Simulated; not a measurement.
Level of theory: DFT PBE, scalar-relativistic, plane waves, PAW. Settings: cutoff 420 eV, Γ-centred meshes spaced at most about 0.3 Å⁻¹, and about 0.25 Å⁻¹ or finer for metals (2π included), Gaussian smearing. Spin is collinear.

Each guess is relaxed in cell and atoms at zero pressure, on a coarse mesh first where it starts far from rest and then on a converged one. The steps can't lower the symmetry of the start, but it can rise. Energies are static (0 K, no zero-point motion).

Two unrelaxed guesses for Li2TiO2:

A. (collinear spin from parallel moments)

Space group P4/mmm (No. 123). a = 4.519 Å, b = 4.519 Å, c = 3.124 Å, α = 90.00°, β = 90.00°, γ = 90.00°
```csv
atom,site,symmetry,x,y,z
Li,2f,mmm.,0.5000,0.0000,0.0000
Ti,1a,4/mmm,0.0000,0.0000,0.0000
O,1b,4/mmm,0.0000,0.0000,0.5000
O,1c,4/mmm,0.5000,0.5000,0.0000
```

B. (collinear spin from parallel moments)

Space group I4/mmm (No. 139). a = 3.549 Å, b = 3.549 Å, c = 8.245 Å, α = 90.00°, β = 90.00°, γ = 90.00°
```
atom  site  symmetry       x       y       z
  Li    4d      -4m2  0.0000  0.5000  0.2500
  Ti    2a     4/mmm  0.0000  0.0000  0.0000
   O    4e       4mm  0.0000  0.0000  0.3900
```

Question: Which guess leads to the lower structure, and by how much?

Answer: B ends lower, by 1.09 eV/atom. A: P4/mmm at 12.8 Å³/atom → P4/mmm at 15.8 Å³/atom; B: I4/mmm at 10.4 Å³/atom → I4/mmm at 8.1 Å³/atom. Counting O atoms around Li and Ti (those within 1.25 times the shortest such distance or 1.15 times the sum of covalent radii; the shortest distance is added where it is long for a bond), the end of A has Li 2 from 2.3 Å, Ti 2 and the end of B has Li 4, Ti 8. End of A. Conventional cell: a = 4.603 Å, c = 3.741 Å. Around Li lie 2 O at 2.30 Å and 2 Ti at 2.30 Å; Ti is surrounded by 2 O at 1.87 Å and 4 Li at 2.30 Å; O on its first site is surrounded by 2 Ti at 1.87 Å; 1 more site not described. End of B. Conventional cell: a = 2.863 Å, c = 9.934 Å. Around Li lie 4 O at 1.89 Å, 4 Li at 2.02 Å, 4 Li at 2.86 Å and 4 Ti at 2.87 Å; Ti is surrounded by 8 O at 2.38 Å, 4 Ti at 2.86 Å and 8 Li at 2.87 Å; O is surrounded by 4 Li at 1.89 Å and 4 Ti at 2.38 Å.

Ends held by symmetry can be saddle points. Neither end is the lowest form computed: that has space group Immm (No. 71) and lies 0.41 eV/atom below the better end. The magnetic state reached may not be the lowest. Some candidate types were left out of the draw beforehand, so a known form may be missing.
